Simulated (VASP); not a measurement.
GeSe in VASP 6.6.1, single-point calculation

INCAR

```
SIGMA = 0.02
LWAVE = .FALSE.
NELM = 55
NSW = 0
ISMEAR = -1
LASPH = .TRUE.
GGA = PE
IBRION = -1
PREC = Accurate
ENCUT = 520
LREAL = .FALSE.
LCHARG = .FALSE.
ISIF = 2
NBANDS = 34
EDIFF = 1E-7
```

KPOINTS

```
KPOINTS created by Atomic Simulation Environment
0
Gamma
8 8 8
0 0 0
```

POSCAR

```
Ge Se
 1.0000000000000000
     0.0000000000000000    2.7546727541000000    2.7546727541000000
     2.7546727541000000    0.0000000000000000    2.7546727541000000
     2.7546727541000000    2.7546727541000000    0.0000000000000000
 Ge  Se
   1   1
Cartesian
  0.0000000000000000  0.0000000000000000  0.0000000000000000
  2.7546727541000000  2.7546727541000000  2.7546727541000000
```

The recommended PBE PAW datasets give the neutral cell 20 valence electrons.

Command

```
mpirun -np 1 vasp_std
```

OSZICAR

```
N       E                     dE             d eps       ncg     rms          rms(c)
DAV:   1     0.167828683791E+03    0.16783E+03   -0.75880E+03  2790   0.129E+03
DAV:   2     0.132811410637E+02   -0.15455E+03   -0.13977E+03  2158   0.445E+02
DAV:   3    -0.792694838385E+01   -0.21208E+02   -0.20939E+02  2304   0.651E+01
DAV:   4    -0.845083116624E+01   -0.52388E+00   -0.52351E+00  2320   0.105E+01
DAV:   5    -0.845466978459E+01   -0.38386E-02   -0.38384E-02  2348   0.995E-01    0.351E+00
DAV:   6    -0.838493668294E+01    0.69733E-01   -0.10610E-01  3184   0.139E+00    0.217E+00
DAV:   7    -0.838530090294E+01   -0.36422E-03   -0.20341E-02  2368   0.465E-01    0.888E-01
DAV:   8    -0.838680288739E+01   -0.15020E-02   -0.27361E-03  2550   0.314E-01    0.654E-02
DAV:   9    -0.838686133882E+01   -0.58451E-04   -0.10777E-04  2790   0.918E-02    0.395E-02
DAV:  10    -0.838688271763E+01   -0.21379E-04   -0.23822E-05  2332   0.191E-02    0.685E-03
DAV:  11    -0.838688393771E+01   -0.12201E-05   -0.30278E-06  2606   0.177E-02    0.229E-03
DAV:  12    -0.838688378279E+01    0.15492E-06   -0.16898E-07  2210   0.156E-03    0.960E-04
DAV:  13    -0.838688362974E+01    0.15305E-06   -0.67425E-08  2174   0.142E-03    0.235E-04
DAV:  14    -0.838688363372E+01   -0.39813E-08   -0.15476E-09  1254   0.151E-04
   1 F= -.83868836E+01 E0= -.83868831E+01  d E =-.114481E-05
```

From OUTCAR

```
k-points           NKPTS =     29   k-points in BZ     NKDIM =     29   number of bands    NBANDS=     34

   NELECT =      20.0000    total number of electrons

   dimension x,y,z NGX =    30 NGY =   30 NGZ =   30
   dimension x,y,z NGXF=    60 NGYF=   60 NGZF=   60

  energy-cutoff  :      520.00
  volume of cell :       41.81
      direct lattice vectors                 reciprocal lattice vectors
     0.000000000  2.754672754  2.754672754    -0.181509763  0.181509763  0.181509763
     2.754672754  0.000000000  2.754672754     0.181509763 -0.181509763  0.181509763
     2.754672754  2.754672754  0.000000000     0.181509763  0.181509763 -0.181509763

 k-points in reciprocal lattice and weights: KPOINTS created by Atomic Simulation Env
   0.00000000  0.00000000  0.00000000       0.002
   0.12500000  0.00000000  0.00000000       0.016
   0.25000000  0.00000000  0.00000000       0.016
   0.37500000  0.00000000  0.00000000       0.016
   0.50000000  0.00000000  0.00000000       0.008
   0.12500000  0.12500000  0.00000000       0.012
   0.25000000  0.12500000  0.00000000       0.047
   0.37500000  0.12500000  0.00000000       0.047
   ...

 E-fermi :   6.0918

 k-point     1 :       0.0000    0.0000    0.0000
  band No.  band energies     occupation
      1     -19.2508      2.00000
      2     -19.2508      2.00000
      3     -19.2461      2.00000
      4     -19.2461      2.00000
      5     -19.2461      2.00000
      6      -9.5015      2.00000
      7       0.6944      2.00000
      8       3.4201      2.00000
      9       3.4201      2.00000
     10       3.4201      2.00000
     11      10.1808      0.00000
     12      10.1808      0.00000
     13      10.1808      0.00000
     14      11.7782      0.00000
     15      11.7782      0.00000
     16      11.7782      0.00000
     17      14.3001      0.00000
     18      14.3001      0.00000
     19      15.2062      0.00000
     20      16.0621      0.00000
     21      30.9485      0.00000
     22      30.9485      0.00000
     23      30.9485      0.00000
     24      31.5084      0.00000
     25      31.5084      0.00000
     26      31.5084      0.00000
     27      33.2742      0.00000
     28      33.2742      0.00000
     29      33.2742      0.00000
     30      34.6938      0.00000
     31      34.6938      0.00000
     32      39.9159      0.00000
     33      40.4579      0.00000
     34      40.4579      0.00000

 ...

  Total        1.4962063      1.4962063      1.4962063     -0.0000000     -0.0000000      0.0000000
  in kB       57.3405725     57.3405725     57.3405725     -0.0000000     -0.0000000      0.0000000
  external PRESSURE =      57.3405725 kB  Pullay stress =       0.0000000 kB

 POSITION                                       TOTAL-FORCE (eV/Angst)
 -----------------------------------------------------------------------------------
      0.00000      0.00000      0.00000        -0.000000     -0.000000     -0.000000
      2.75467      2.75467      2.75467         0.000000      0.000000      0.000000
 -----------------------------------------------------------------------------------
    total drift:                               -0.000000      0.000000      0.000000

  FREE ENERGIE OF THE ION-ELECTRON SYSTEM (eV)
  ---------------------------------------------------
  free  energy   TOTEN  =        -8.3868836337 eV

  energy  without entropy=       -8.3868824889  energy(sigma->0) =       -8.38688306
```

It converged. Results: gap between bands v and c on the k mesh 0.34 eV; least direct gap on the k mesh 0.34 eV; pressure 5.7 GPa. Band v is the last that the valence electrons fill when counted band by band, and c is the next.

On sound settings PBE gives a gap of 0.34 eV on its mesh and a pressure of 5.7 GPa for the intended cell.

The run took about 40 s on one core of a shared host (Intel Xeon Platinum 8488C) and held 0.19 GiB at most.
